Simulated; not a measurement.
**Reading a calculation: LaF3 (BiF3-type structure)**

Level of theory: DFT, PBEsol, scalar-relativistic, no spin polarisation; plane waves to 420 eV with PAW datasets, 10×10×10 k-mesh, Gaussian smearing of 0.05 eV; PAW files: the program's generated set soft_2.

The start was a prototype's sites filled with these elements. The Crystallography Open Database lists the compound in space groups P-3c1, P63cm, P63/mmc, so this is a trial structure.

The relaxed structure (symmetry read at 0.01 Å). The structure is cubic, space group Fm-3m (No. 225). Conventional cell: a = 5.774 Å, b = 5.774 Å, c = 5.774 Å, α = 90.00°, β = 90.00°, γ = 90.00°. La (site symmetry m-3m) is surrounded by 8 F at 2.50 Å. Around F (site symmetry m-3m) lie 8 F at 2.50 Å. Around F (site symmetry -43m) lie 4 La at 2.50 Å and 4 F at 2.50 Å. (Shells end 15 % past the nearest neighbour.)

**Question.** Should it be a metal or an insulator?

**Answer.** Formal charges La³⁺, F⁻ balance and leave closed shells on every ion, so a band insulator is expected, and the gap is 5.24 eV.

**Question.** What kind of gap is it?

**Answer.** It is indirect by only 0.02 eV, as good as direct: 5.24 eV. Within 0.6 eV of the edges the projected states are 96 % F 2p at the top of the valence band and 98 % La 4f at the bottom of the conduction band. The gap runs from the anion's p states to empty La levels; semilocal functionals put empty 4f levels too low, so in the real crystal the edge is more likely La 5d.

**Question.** How stiff is it, in energy terms?

**Answer.** B0·V0 = 138.8 GPa × 12.03 Å³ = 10.42 eV/atom sets the scale: near the minimum ΔE ≈ ½ B0 V0 x², with x = V/V0 − 1, and a pressure of 1.4 GPa squeezes the volume by about 1 %. At the ends of the curve: x = −4.0 % predicts 8.2 meV/atom and the run gives 8.9; x = +4.0 % predicts 8.4 meV/atom and the run gives 7.8. The lopsidedness is anharmonic: atoms resist being pushed together more than being pulled apart.

All results together:

| Quantity | Value |
| --- | --- |
| Volume | 12.03 Å³/atom |
| Band gap | 5.24 eV |
| Smallest direct gap | 5.26 eV |
| f electrons (orthogonalised atomic orbitals) | La 0.25 |
| Formation energy from the elements (0 K, uncorrected) | -4.02 eV/atom |
| Bulk modulus (Birch–Murnaghan) | 139 GPa |
| Pressure derivative B0′ | 4.8 |
| Elastically stable | no (eigenvalue of -18.2 GPa) |

Kohn–Sham gaps of semilocal functionals lie under measured ones, often by a third or more. For elements this heavy, spin–orbit coupling would shift levels and gaps; it isn't included here.

Wall-clock times with 4 atoms in the input, where recorded: PBEsol single point (5 runs), 1.6 to 5.8 s each; PBEsol elastic-constant run, 42 s. They ran on 4 threads (processor not recorded). This isn't a like-for-like benchmark. The program was a development build.
